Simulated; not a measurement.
# AcBr3 (ReO3 type): equation of state and elastic constants

An exercise on one series of results from a longer session: the logs are not shown, and one member is left open.

Program: an electronic-structure code. Level of theory: DFT PBE, scalar-relativistic, plane waves, PAW. These are calculated values, not measurements.

1 further run of the same task is left out (it didn't finish).

### The system as given

The structure is cubic, space group Pm-3m (No. 221). Conventional cell: a = 6.071 Å, b = 6.071 Å, c = 6.071 Å, α = 90.00°, β = 90.00°, γ = 90.00°. Ac (site symmetry m-3m) has 6 Br at 3.04 Å as nearest neighbours. Around Br (site symmetry 4/mmm) lie 2 Ac at 3.04 Å.

Structure file:

```
Ac Br
1.0
     6.07058    0.00000    0.00000
     0.00000    6.07058    0.00000
     0.00000    0.00000    6.07058
Ac Br
1 3
Direct
  0.00000 0.00000 0.00000
  0.50000 0.00000 0.00000
  0.00000 0.00000 0.50000
  0.00000 0.50000 0.00000
```

This cell comes from an earlier session at PBE: 55.928 Å³/atom at 0.00 GPa, on a 6×6×6 mesh.

Volume factors to run: 0.980, 1.020, 0.960, 1.040, 1.070, 1.100, 0.945.

Set-up of the first run:

Input file input.yaml:

```yaml
crystal:
  lattice:
    - [6.0298413585, 0.0, 0.0]
    - [0.0, 6.0298413585, 0.0]
    - [0.0, 0.0, 6.0298413585]
  atoms:
    - { symbol: Ac, position: [0.0, 0.0, 0.0] }
    - { symbol: Br, position: [0.5, 0.0, 0.0] }
    - { symbol: Br, position: [0.0, 0.0, 0.5] }
    - { symbol: Br, position: [0.0, 0.5, 0.0] }
basis:
  ecutwfc: 600
  ecutrho_ratio: 5
kpoints:
  mp_grid: { grid: [6, 6, 6] }
hamiltonian:
  xc: pbe
scf:
  occupations: { method: gaussian, width: 0.05 }
output:
  forces: true
  stress: true
  eigenvalues: true
```

Steps of the session up to this table: At 0.980 of the relaxed volume; At 1.020 of the relaxed volume; Scaling the volume by 0.960; At 1.040 of the relaxed volume; At 1.070 of the relaxed volume; Scaling the volume by 1.100; Scaling the volume by 0.945.

One table of the session follows, with a row left open; its other results are not shown here.

It belongs to the step «The fit». 

```
volume (Å³/atom)  energy (meV/atom)  pressure (GPa)  gap (eV)
          52.852              13.43            1.47      4.19
          53.691               6.91            1.03      4.18
          54.810               1.67            0.49      4.16
          55.928               0.00            0.00      4.14
          57.047               1.53           -0.43      4.12
          58.165               5.92           -0.82      4.09
          59.843                  ?               ?         ?
          61.521              33.41           -1.75      4.02
```

Q: Estimate the row for volume (Å³/atom) = 59.843 from the others.

Worked estimate for «energy (meV/atom)». A straight line through the neighbours (58.165, 5.92) and (61.521, 33.41) gives 5.92 + (33.41 − 5.92) × (59.843 − 58.165) / (61.521 − 58.165) = 19.67; a parabola fitted to 3 rows on both sides gives 16.98.

As computed: energy (meV/atom): 17.22; pressure (GPa): -1.33; gap (eV): 4.06. In «energy (meV/atom)» the line misses by +2.45 and the parabola by -0.24.

Wall times with 4 atoms in the input, where recorded: PBE single point (8 runs), 14 to 96 s each; PBE elastic-constant run, 2.1 min. They ran on 2 threads (processor not recorded). The times give a sense of scale, and aren't a controlled comparison. The program was a development build.
